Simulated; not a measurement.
Computed with DFT PBE, scalar-relativistic, plane waves, PAW. Settings: cutoff 420 eV, Γ-centred meshes spaced at most about 0.3 Å⁻¹, and about 0.25 Å⁻¹ or finer for metals (2π included), Gaussian smearing. No spin polarisation.

Temperature and zero-point effects are left out.

Two forms of Hg₃P₂ were relaxed alike.

A.

```
CELL_PARAMETERS angstrom
8.21635 0.00000 0.00000
-4.10817 7.11557 0.00000
0.00000 0.00000 5.82328
ATOMIC_POSITIONS crystal
Hg 0.50000 0.00000 0.00000
Hg 0.00000 0.50000 0.00000
Hg 0.50000 0.50000 0.00000
P 0.33333 0.66667 0.00000
P 0.66667 0.33333 0.00000
```

B.

```
CELL_PARAMETERS angstrom
3.86395 0.00000 0.00000
0.00000 3.86395 0.00000
0.00000 0.00000 9.17935
ATOMIC_POSITIONS crystal
Hg 0.00000 0.00000 0.16390
Hg 0.00000 0.00000 0.83610
Hg 0.50000 0.50000 0.50000
P 0.50000 0.50000 0.12056
P 0.50000 0.50000 0.87944
```

Question: Which form is favoured at zero pressure, and by what margin per atom?

Answer: B is lower, by 152 meV/atom. A has space group P6/mmm (No. 191), 68.1 Å³/atom and no gap on its mesh; B has space group P4/mmm (No. 123), 27.4 Å³/atom and no gap. Counting P atoms around Hg (those within 1.25 times the shortest such distance or 1.15 times the sum of covalent radii; the shortest distance is added where it is long for a bond; a slash parts the counts of unlike sites), A has Hg 2 and B has Hg 2 from 3.5 Å/4. B holds P–P pairs (shortest 2.21 Å); in A the shortest P–P distance is 4.74 Å. Even the lower one lies +0.22 eV/atom against the reference forms of the elements (uncorrected), so neither is stable at this level. Both come from invented guesses. The lowest form computed isn't among them: it has space group R-3m (No. 166), 32.7 Å³/atom and lies 144 meV/atom below the best shown.

No dispersion correction is applied, so the spacing and binding between layers, chains or molecules are poorly described (P6/mmm, P4/mmm), and this can change margins and order among such cells. Spin–orbit coupling, which can matter for Hg, is left out. Cells relaxed within their symmetry can be saddle points. Some structure types and database cells were kept out of the candidates from the start, so a known form may be missing.
